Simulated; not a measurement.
This Cd3SnS4 structure is the end of a relaxation. The cell was found from a structure generator's guess, not taken from experiment.

Theory: DFT PBE, scalar-relativistic, plane waves, PAW. Cutoff 420 eV, Γ-centred mesh, Gaussian smearing, no spin polarisation.

```
Cd Sn S
1.0
     5.57615    0.00000    0.00000
     0.00000    5.57615    0.00000
     0.00000    0.00000    5.57615
Cd Sn S
3 1 4
Direct
  0.00000 0.00000 0.50000
  0.00000 0.50000 0.00000
  0.50000 0.00000 0.00000
  0.50000 0.50000 0.50000
  0.00000 0.00000 0.00000
  0.50000 0.50000 0.00000
  0.50000 0.00000 0.50000
  0.00000 0.50000 0.50000
```

Formation energies are uncorrected and refer to the elements' standard structures at the same level. The references include grey tin.

**Question.** What space group does it have?

**Answer.** Pm-3m (No. 221), with Cd and Sn ordered on rock salt sites. Conventional cell: a = 5.576 Å. Around Cd lie 6 S at 2.79 Å; Sn has 6 S at 2.79 Å; S on a site of symmetry m-3m has 6 Cd at 2.79 Å; S on a site of symmetry 4/mmm is surrounded by 2 Sn at 2.79 Å and 4 Cd at 2.79 Å.

**Question.** How far does it lie from the elements in energy?

**Answer.** −0.49 eV/atom.

**Question.** Is it a metal?

**Answer.** Yes, bands cross the Fermi level on the 6×6×6 mesh.

**Question.** From what recipe could a structure generator have reached it?

**Answer.** One such recipe: species swapped into a database cell of Ba3SnS4 (Pm-3m, No. 221). Other recipes can lead to the same cell.

The last run used a 6×6×6 mesh for its 8-atom cell and Gaussian smearing of 0.10 eV. The reference form of S is held partly by dispersion forces, which this level lacks. Symmetry constrained the relaxation, so the result can be a saddle point. Another cell of the same search, in I-42m, lies 33 meV/atom lower, so this cell isn't the stable form at this level.

Time and hardware: 3 of the runs behind this (PBE cell relaxation; inputs of 8 atoms) needed 29 s to 4.5 min of wall time each, on one thread of Intel Xeon at 2.5 GHz (Skylake/Cascade Lake). Launch command: `dft run input.yaml --threads 1 --pin off --max-ram 2560MiB --backend cpu --events-out ev --progress --plain --runs-dir out`. The hosts were shared, and the program was a development build.
